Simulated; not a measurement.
# Equation of state of aluminium, simple cubic

All numbers below come from DFT, LDA (PW92), plane waves (420 eV) with PAW, scalar-relativistic. The PAW files were generated under PBE, with cores re-solved for the functional.

The cell is scaled uniformly from the relaxed one, with fractional coordinates and shape fixed. Energies are extrapolated to zero smearing, pressures are those at the given smearing. Magnetic state: spin not included.

```json
{"V (Å³/atom)": "16.985", "E − E₀ (meV/atom)": "66.6", "P (GPa)": "10.50"}
{"V (Å³/atom)": "17.757", "E − E₀ (meV/atom)": "27.1", "P (GPa)": "6.23"}
{"V (Å³/atom)": "18.529", "E − E₀ (meV/atom)": "6.0", "P (GPa)": "2.78"}
{"V (Å³/atom)": "19.301", "E − E₀ (meV/atom)": "0.0", "P (GPa)": "0.00"}
{"V (Å³/atom)": "20.073", "E − E₀ (meV/atom)": "6.0", "P (GPa)": "-2.24"}
{"V (Å³/atom)": "20.845", "E − E₀ (meV/atom)": "21.7", "P (GPa)": "-4.04"}
{"V (Å³/atom)": "21.617", "E − E₀ (meV/atom)": "45.2", "P (GPa)": "-5.47"}
```

Task: Fit a third-order Birch-Murnaghan equation.

Result: V₀ = 19.27 Å³/atom, B₀ = 63 GPa, B₀′ = 4.4.

Cost: 7 timed runs behind this took 0.38 to 0.52 s of wall time each (median 0.39 s), on 2 threads of Arm Neoverse V2. The hosts were shared, so the times are rough. The program was a development build.
